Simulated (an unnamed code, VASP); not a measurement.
# Two plane-wave programs on BAs

INCAR

```
  ALGO = Normal
  EDIFF = 1E-6
  EDIFFG = -0.01
  ENCUT = 600
  GGA = PS
  IBRION = 2
  ISIF = 3
  ISMEAR = 0
  LASPH = True
  LCHARG = False
  LREAL = False
  LWAVE = False
  NELM = 100
  NSW = 65
  PREC = Accurate
  SIGMA = 0.02
```

KPOINTS

```
k-points
0
Gamma
  9 9 4
```

File POSCAR:

```
BAs
1.0
    3.3544838767      0.0000000000      0.0000000000
   -1.6772419383      2.9050682538      0.0000000000
    0.0000000000      0.0000000000      8.3302188907
B As
3 3
Direct
    0.0000000000      0.0000000000      0.0000000000
    0.3333333333      0.6666666667      0.3333333333
    0.6666666667      0.3333333333      0.6666666667
    0.0000000000      0.0000000000      0.2500000000
    0.3333333333      0.6666666667      0.5833333333
    0.6666666667      0.3333333333      0.9166666667
```

Input for the unnamed code:

```yaml
crystal:
  lattice:
    - [3.3544838767, 0.0, 0.0]
    - [-1.6772419383, 2.9050682538, 0.0]
    - [0.0, 0.0, 8.3302188907]
  atoms:
    - { symbol: B, position: [0.0, 0.0, 0.0] }
    - { symbol: As, position: [0.0, 0.0, 0.25] }
    - { symbol: B, position: [0.3333333333, 0.6666666667, 0.3333333333] }
    - { symbol: As, position: [0.3333333333, 0.6666666667, 0.5833333333] }
    - { symbol: B, position: [0.6666666667, 0.3333333333, 0.6666666667] }
    - { symbol: As, position: [0.6666666667, 0.3333333333, 0.9166666667] }
basis:
  ecutwfc: 420
kpoints:
  mp_grid: { grid: [9, 9, 4] }
hamiltonian:
  xc: pbesol
scf:
  occupations: { method: gaussian, width: 0.02 }
output:
  forces: true
  stress: true
  eigenvalues: true
  populations: true
relax:
  adjacent_minimum: "off"
  f_tol: 0.01
  max_steps: 45
  cell: { stress_tol: 0.05 }
```

Alike in both runs: task relaxation of cell and atoms; functional PBEsol; k mesh 9 × 9 × 4; occupations gaussian, width 0.02 eV; no spin polarisation.

|  | VASP | unnamed code |
| --- | --- | --- |
| version | VASP 6.6.1 | unnamed code |
| potentials or method | VASP PAW PBE potentials, release 64 (B, As) | scalar-relativistic, plane waves, PAW |
| plane-wave cutoff (eV) | 600 | 420 |
| valence electrons in the cell | 24 | 54 |

|  | VASP | unnamed code | unnamed code less VASP |
| --- | --- | --- | --- |
| gap on the k mesh at the Fermi level, each at its own relaxed structure (eV) | 1.19 | 1.20 | +0.006 |
| relaxed volume (Å³/atom) | 13.64 | 13.55 | -0.091 |
| relaxed cell length with the largest relative difference (Å) | 8.277 | 8.258 | -0.0189 |
| energy change over the relaxation (meV/atom) | -2 | -2 | +0.4 |

The two sets of potentials don't hold the same shells in valence.

Caveats: the PAW data sets were made with another functional, which shifts forces and pressure a little (VASP); an odd mesh through Γ misses points on the zone boundary, where band edges often lie. Expect the measured gap to be larger: semilocal functionals such as PBEsol lack the derivative discontinuity.
